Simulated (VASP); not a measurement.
# PtS₂: energy and pressure at two fixed cells, by functional and dispersion

PtS₂, P1 (no. 1), 3 atoms in the cell.

The cell is changed on purpose: last atom moved by 0.05 Å along a1+a2+a3.

| Functional | Dispersion | Energy of the cell in POSCAR.step1 less that of the cell in POSCAR.step2 (eV/atom) | Pressure on the cell in POSCAR.step2 (GPa) | Gap of the cell in POSCAR.step2 on the mesh (eV) | Time (s) |
|---|---|---|---|---|---|
| PBE, VDW_D = 0.5 | ULG | -0.0192 | 7.9 | 0.89 | 29 |
| PBE, VDW_D = 0.6966 | ULG | -0.0201 | 8.2 | 0.89 | 28 |
| PBE, VDW_D = 0.9 | ULG | -0.0207 | 8.4 | 0.89 | 31 |
| PBE, VDW_SR = 1.0 | D3 | -0.0137 | 6.2 | 0.89 | 28 |
| PBE, VDW_SR = 1.217 | D3 | -0.0160 | 6.9 | 0.89 | 29 |
| PBE, VDW_SR = 1.4 | D3 | -0.0170 | 7.3 | 0.89 | 32 |
| rVV10, CPARAM = 0.005 | in the functional | -0.0382 | 13.7 | 0.87 | 104 |
| rVV10, CPARAM = 0.0093 | in the functional | -0.0374 | 13.5 | 0.87 | 108 |
| rVV10, CPARAM = 0.015 | in the functional | -0.0369 | 13.3 | 0.86 | 96 |

Limits: Spin-orbit coupling is left out, and with elements this heavy it changes the gap.

## Input of the first row

INCAR:
```
PREC = Accurate ; ENCUT = 520
EDIFF = 1E-7 ; ISMEAR = 0
SIGMA = 0.02 ; LREAL = F
LASPH = T ; GGA_COMPAT = F
ALGO = Normal ; NELM = 150
ISIF = 2 ; LWAVE = F
LCHARG = F ; GGA = PE
IVDW = 3 ; VDW_D = 0.5
NBANDS = 18 ; KPAR = 4
```

KPOINTS:
```
k-points
0
Gamma
  6 6 4
```

POSCAR.step1:
```
PtS2
1.0
    3.5782834698      0.0000000000      0.0000000000
   -1.7891417349      3.0988843868      0.0000000000
    0.0000000000      0.0000000000      5.0886923537
Pt S
1 2
Direct
    0.0000000000      0.0000000000      0.0000000000
    0.6666666700      0.3333333300      0.7730000000
    0.3414504100      0.6747837500      0.2351170800
```

POSCAR.step2:
```
PtS2
1.0
    3.5432000000      0.0000000000      0.0000000000
   -1.7716000000      3.0685012107      0.0000000000
    0.0000000000      0.0000000000      5.0388000000
Pt S
1 2
Direct
    0.0000000000      0.0000000000      0.0000000000
    0.6666666700      0.3333333300      0.7730000000
    0.3414504100      0.6747837500      0.2351170800
```

Commands (each step's output is kept before the next begins):
```
cat potpaw_PBE.64/Pt/POTCAR potpaw_PBE.64/S/POTCAR > POTCAR
cp POSCAR.step1 POSCAR
mpirun -np 4 vasp_std > vasp.out
rm WAVECAR CHG
cp POSCAR.step2 POSCAR
mpirun -np 4 vasp_std > vasp.out
```

Changes of the last row against the first:
```
(all steps)
- GGA = PE
- IVDW = 3
- VDW_D = 0.5
+ GGA = ML
+ LUSE_VDW = True
+ IVDW_NL = 2
+ BPARAM = 6.3
+ CPARAM = 0.015
```

VASP 6.6.1 took 29 s on 4 cores (Intel Xeon 6975P-C (Granite Rapids)), a shared host.
